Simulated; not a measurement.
## Cutoff convergence: MnAl

System: MnAl (CsCl type, first atom moved by 0.06 Å along [111]), 2 atoms in the cell.

```
Mn Al
1.0
     2.94000    0.00000    0.00000
     0.00000    2.94000    0.00000
     0.00000    0.00000    2.94000
Mn Al
1 1
Direct
  0.01178 0.01178 0.01178
  0.50000 0.50000 0.50000
```

Computed with a development build, HSE06, plane waves, PAW datasets (generated soft set 1).

Exchange singularity: Wigner-Seitz; k-mesh 4×4×4 Γ-centred; Fermi–Dirac smearing of 0.1 eV; no spin polarisation.

At 560 eV the pressure at a fixed basis is -11.82 GPa. Another run of the series gave -12.07 GPa at a fixed basis and an energy +7.5 meV/atom from the top run.

Question: Which cutoff did it use?
A. 320 eV
B. 480 eV
C. 420 eV
D. 280 eV
E. 300 eV
F. 340 eV
G. 380 eV

Answer: G. The series:

```
cutoff (eV)  E − E(top) (meV/atom)  pressure at fixed basis (GPa)  corrected pressure (GPa)  rms force change (meV/Å)
        280                  255.9                         -36.19                    -10.28                      24.1
        300                  102.3                         -22.33                    -11.10                       1.1
        320                   42.1                         -16.09                    -11.14                       1.9
        340                   20.0                         -13.55                    -11.42                       5.4
        380                    7.5                         -12.07                    -11.70                       1.4
        420                    4.3                         -11.97                    -11.75                       0.0
        480                    1.2                         -11.91                    -11.77                       0.0
        560                    0.0                         -11.82                    -11.80                       0.0
```

The k-mesh is coarse, so these values belong to this mesh and can lie far from the converged ones. This cubic structure is a model: it isn't the usual form of the substance at ambient conditions, and such phases are metastable or hypothetical. Spin polarisation is left out, and a magnetic state may lie lower.

Of two of the runs behind this (inputs of 2 atoms), the shorter took 30 s of wall time and the longer 38 s, on one thread (processor not recorded). Launch command: `dft run input.yaml --threads 1`. The hosts were shared, so the times are rough.
